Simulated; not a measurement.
## What a trial cell of Rb₃N relaxes into

Level of theory: DFT PBE, scalar-relativistic, plane waves, PAW.

Rb₃N was placed on the Na3As structure type (P6_3/mmc, No. 194), with N in place of As, Rb in place of Na, at a guessed volume.

The final relaxation ran on this input, with the default PAW datasets:

```yaml
crystal:
  lattice:
    - [5.8717921421, 0.0, 0.0]
    - [-2.9358960711, 5.0851211608, 0.0]
    - [0.0, 0.0, 9.3311992716]
  atoms:
    - { symbol: Rb, position: [0.0, 0.0, 0.25] }
    - { symbol: Rb, position: [0.0, 0.0, 0.75] }
    - { symbol: Rb, position: [0.3333333333, 0.6666666667, 0.5561585532] }
    - { symbol: Rb, position: [0.6666666667, 0.3333333333, 0.0561585532] }
    - { symbol: Rb, position: [0.3333333333, 0.6666666667, 0.9438414468] }
    - { symbol: Rb, position: [0.6666666667, 0.3333333333, 0.4438414468] }
    - { symbol: "N", position: [0.3333333333, 0.6666666667, 0.25] }
    - { symbol: "N", position: [0.6666666667, 0.3333333333, 0.75] }
basis:
  ecutwfc: 420
kpoints:
  mp_grid: { grid: [6, 6, 4] }
hamiltonian:
  xc: pbe
scf:
  occupations: { method: gaussian, width: 0.1 }
output:
  forces: true
  stress: true
  eigenvalues: true
relax:
  adjacent_minimum: "off"
  f_tol: 0.01
  max_steps: 80
  cell: { stress_tol: 0.05 }
```

Launched as:

```bash
dft run input.yaml --threads 1 --pin off --max-ram 2560MiB --backend cpu --events-out ev --progress --plain --runs-dir out
```

It took 34 s on 1 thread of Intel(R) Xeon(R) 6975P-C (Granite Rapids), with other jobs on the host, peak memory 0.6 GiB.

End of the output:

```
SCF converged after 6 iterations
Free energy (F): -20366.368342 eV
Harris-Foulkes:  -20366.368342 eV  (|F-HF|=3.64e-12)
Internal energy: -20366.351357 eV  (E = F + TS)
E sigma→0 (E₀):  -20366.359849 eV
Entropy (-TS):   -0.016986 eV (-2.123 meV/atom)
Fermi energy:    5.354529 eV
--- Per-component energies (eV) ---
  E_band       = -488.740421
  E_kinetic    = 1399.346479
  E_local      = -3682.868247  (includes V_loc(G=0)·N_el)
  E_nonlocal   = 1133.255771
  E_hartree    = 943.726038
  E_xc         = -900.364076
  E_vxc        = -969.725679  (∫ρ·V_xc dr)
  E_paw        = -15959.544414  (= ΣΔE_a)
  E_vpaw       = -256.201015  (= ΣTr[D̂ρ^β])
  E_aug_tail   = 0.000159  (compensation charges beyond the density's cutoff)
  E_ewald      = -3299.903067
  E_smearing   = -0.016986  (= −TS)
  E_closure    = 0.000000  (closes the sum)
  Σ components = -20366.368342   (vs F -20366.368342, Δ=0.00e0)
--- Forces (eV/Å), atoms counted from 1 ---
  atom   1  Rb     0.00000000     0.00000000     0.00000000
  atom   2  Rb     0.00000000     0.00000000     0.00000000
  atom   3  Rb     0.00000000     0.00000000     0.00028309
  atom   4  Rb     0.00000000     0.00000000     0.00028309
  atom   5  Rb     0.00000000     0.00000000    -0.00028309
  atom   6  Rb     0.00000000     0.00000000    -0.00028309
  atom   7  N      0.00000000     0.00000000     0.00000000
  atom   8  N      0.00000000     0.00000000     0.00000000
  max |Σ_I F_I| component: 7.63e-17 eV/Å
--- Stress (GPa, compression-positive) ---
        0.020170       0.000000       0.000000
        0.000000       0.020170       0.000000
        0.000000       0.000000      -0.023822
  P = ⅓ Tr σ = 0.0055 GPa (0.055 kbar)
--- Relaxed structure (4 steps of the walk, 4 accepted, 1 SCFs on fresh bases) ---
  F+E_penalty+E_count = -20366.36834232 eV   max|allowed force component| = 2.831e-4 eV/Å   (the final SCF, on the basis selected at the relaxed cell)
  cell:  # Å, volume = 282.4410 Å³
    - [5.902010, 0.000000, 0.0]
    - [-2.951005, 5.111291, 0.0]
    - [0.0, 0.0, 9.362617]
  atoms:
    - { symbol: Rb, position: [0.000000, 0.000000, 0.25] }
    - { symbol: Rb, position: [0.000000, 0.000000, 0.75] }
    - { symbol: Rb, position: [0.333333, 0.666667, 0.554812] }
    - { symbol: Rb, position: [0.666667, 0.333333, 0.054812] }
    - { symbol: Rb, position: [0.333333, 0.666667, 0.945188] }
    - { symbol: Rb, position: [0.666667, 0.333333, 0.445188] }
    - { symbol: N, position: [0.333333, 0.666667, 0.25] }
    - { symbol: N, position: [0.666667, 0.333333, 0.75] }
```

Total energies depend on the potentials used, so only differences within one code and one set of settings carry meaning.

The result has space group P6_3/mmc (No. 194). Rb on Wyckoff site b (2 atoms of the primitive cell) is coordinated by 3 N at 3.41 Å and 6 Rb at 3.87 Å; around Rb on Wyckoff site f (4 atoms of the primitive cell) lie 1 N at 2.85 Å; N has 2 Rb at 2.85 Å.

Against the elements it lies at 0.72 eV/atom. Energies over the elements count from the elements' standard structures at the same level (N₂ as a molecule), with no empirical corrections.

For metals, differences of a few meV/atom aren't resolved.

A structure relaxed within its symmetry needn't be a true minimum.